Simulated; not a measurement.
## Structures of Te$_{2}$Pd$_{3}$: which is lowest?

Plane-wave DFT with scalar-relativistic PAW potentials, cutoff 420 eV, Γ-centred meshes chosen by cell and gap, Gaussian smearing with energies taken to zero width. Every cell was relaxed (cell and atoms) in a run of its own, within the symmetry of its start. Functional: PBE.

Relaxed structures (starts from databases or built by putting these elements on another compound's sites):
A. P-3m1, 5 atoms in the computed cell, a = 4.431 Å, c = 6.264 Å; sites (symmetry × multiplicity) Te 3m. × 2, Pd -3m. × 1 + 3m. × 2; start: built
B. Pn-3m, 10 atoms in the computed cell, a = 6.197 Å; sites (symmetry × multiplicity) Te .-3m × 4, Pd -42.m × 6; start: built

Task: Rank them by energy. Could pressure change the order?

Result:
| structure | group | E − E(lowest) (meV/atom) | V (Å³/atom) | gap on mesh (eV) |
| --- | --- | --- | --- | --- |
| A | P-3m1 | 0.0 | 21.30 | 0.00 |
| B | Pn-3m | 20.3 | 23.80 | 0.00 |

A is lowest, 20 meV/atom under B. The lowest is also the densest of these, so pressure wouldn't bring one of the others in at first order. Other structures may lie lower than all of these, and vibrations aren't counted.

Spin-orbit coupling is left out, which matters for the bands of heavy elements.

Run times: of two timed runs behind this (PBE cell relaxation; inputs of 5 to 10 atoms), the shorter took 1.7 min of wall time and the longer 3.8 min, on one thread of Arm Neoverse V1 or Arm Neoverse V2. Launch command: `dft run input.yaml --threads 1 --pin off --max-ram 2560MiB --backend cpu --events-out ev --progress --plain --runs-dir out`. The hosts were shared with other jobs. The program was a development build.
